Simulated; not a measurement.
The calculation used DFT PBE, scalar-relativistic, plane waves, PAW. Cutoff 420 eV, Γ-centred meshes of about 0.25 Å⁻¹ or finer for metals and 0.3 Å⁻¹ for insulators (2π included), Gaussian smearing. No spin polarisation.

These are static total energies at zero pressure.

Two forms of Ge₃I were relaxed alike.

A.

```
CELL_PARAMETERS angstrom
4.37808 0.00000 0.00000
-2.18904 3.79153 0.00000
0.00000 0.00000 14.69124
ATOMIC_POSITIONS crystal
Ge 0.00000 0.00000 0.09092
Ge 0.00000 0.00000 0.90908
Ge 0.33333 0.66667 0.47879
Ge 0.66667 0.33333 0.52121
Ge 0.33333 0.66667 0.94139
Ge 0.66667 0.33333 0.05861
I 0.33333 0.66667 0.30184
I 0.66667 0.33333 0.69816
```

B.

```
CELL_PARAMETERS angstrom
3.38042 1.95169 8.16077
-3.38042 1.95169 8.16077
0.00000 -3.90337 8.16077
ATOMIC_POSITIONS crystal
Ge 0.18072 0.18072 0.18072
Ge 0.56053 0.88218 0.21963
Ge 0.21963 0.56053 0.88218
Ge 0.88218 0.21963 0.56053
Ge 0.50858 0.50858 0.50858
Ge 0.93824 0.93824 0.93824
I 0.04543 0.04543 0.04543
I 0.80614 0.80614 0.80614
```

Question: Which form is favoured at zero pressure, and by what margin per atom?

Answer: A is lower, by 55 meV/atom. A has space group P-3m1 (No. 164), 30.5 Å³/atom and no gap on its mesh; B has space group R3 (No. 146), 40.4 Å³/atom and a gap of 0.40 eV. Counting Ge atoms around I (those within 1.25 times the shortest such distance or 1.15 times the sum of covalent radii; a slash parts the counts of unlike sites), A has I 1 and B has I 1/4. A and B both hold Ge–Ge nets. Even the lower one lies +0.14 eV/atom against the reference forms of the elements (uncorrected), so neither is stable at this level. In A, around Ge on its first site lie 4 Ge at 2.57–2.67 Å and 3 Ge at 3.35 Å; Ge on its second site has 1 I at 2.60 Å and 3 Ge at 2.60 Å; around I lies 1 Ge at 2.60 Å; 1 more site not described. In B, around Ge on a site of symmetry 3 lie 3 Ge at 2.49 Å and 1 I at 3.31 Å; around Ge on a site of symmetry 1 lie 3 Ge at 2.49–2.55 Å and 1 I at 2.99 Å; around I on its first site lie 1 Ge at 2.62 Å and 1 Ge at 3.31 Å; 3 more sites not described. Both come from trial cells of a structure search.

No dispersion correction is applied, so the spacing and binding between layers, chains or molecules are poorly described (P-3m1, R3), and this can change margins and order among such cells. Spin–orbit coupling, which can matter for I, is left out. Kohn–Sham gaps at this level usually fall short of measured ones. The missing spin–orbit coupling can work the other way here. A has imaginary phonons (to 40i cm⁻¹ on its k mesh, which matters in a metal), so it may be a saddle point. A kick in its own cell came back all the same. Other cells relaxed within their symmetry can be saddle points.

Wall times, where recorded: PBE cell relaxation (2 runs, 8 atoms), 2.7 to 9.4 min each on one thread; PBE phonon run, 18 min on 3 threads. They ran on Arm Neoverse V2. Launch command of the longest: `dft run input.yaml --threads 3 --pin off --max-ram 7680MiB --backend cpu --events-out ev --progress --plain --runs-dir out`. Each time covers all that its run computed. The hosts were shared with other jobs. The program was a development build.
